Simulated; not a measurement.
## Ga2PN: zone-centre modes

Method: DFT PBE, scalar-relativistic, plane waves, PAW. Plane waves to 420 eV; Γ-centred k mesh 12×12×8; Fermi-Dirac smearing of 0.15 eV. No spin polarisation. Phonons by linear response, acoustic sum rule imposed.

The cell, relaxed at this level:
```yaml
crystal:
  lattice:
    - [3.55229, 0.00000, 0.00000]
    - [-1.77615, 3.07638, 0.00000]
    - [0.00000, 0.00000, 5.90508]
  atoms:
    - { symbol: Ga, position: [0.00000, 0.00000, 0.46649] }
    - { symbol: Ga, position: [0.66667, 0.33333, 0.03828] }
    - { symbol: P, position: [0.00000, 0.00000, 0.87029] }
    - { symbol: N, position: [0.66667, 0.33333, 0.37294] }
```

The cell was built by swapping an element in a database structure (itself possibly hypothetical) and relaxing; it need not be the stable form of this composition. In a metal, frequencies and elastic constants depend on the k mesh and the smearing, soft modes and shear constants most. Spin polarisation was left out, and a magnetic state may lie lower. A semilocal functional can close a gap that the real compound has.

Optical modes at Γ; i marks an imaginary frequency:
```csv
frequency (meV),degeneracy
11.5,2
30.3,1
43.3,2
46.0,2
47.4,1
67.5,1
```

All 9 optical modes at Γ are real: no displacement of atoms at fixed cell lowers the energy to second order. Strains and modes at other wave vectors aren't tested by this run.

Cost: a run of the PBE phonon calculation behind this needed 3.3 min (wall time) on 2 threads of Intel Xeon Platinum 8259CL (Skylake/Cascade Lake), with a peak memory of 1.8 GiB. The command was `dft run input.yaml --threads 2 --pin off --max-ram 6144MiB --backend cpu --events-out ev --progress --plain --runs-dir out`. The host was shared, so the time is rough. The program was a development build.
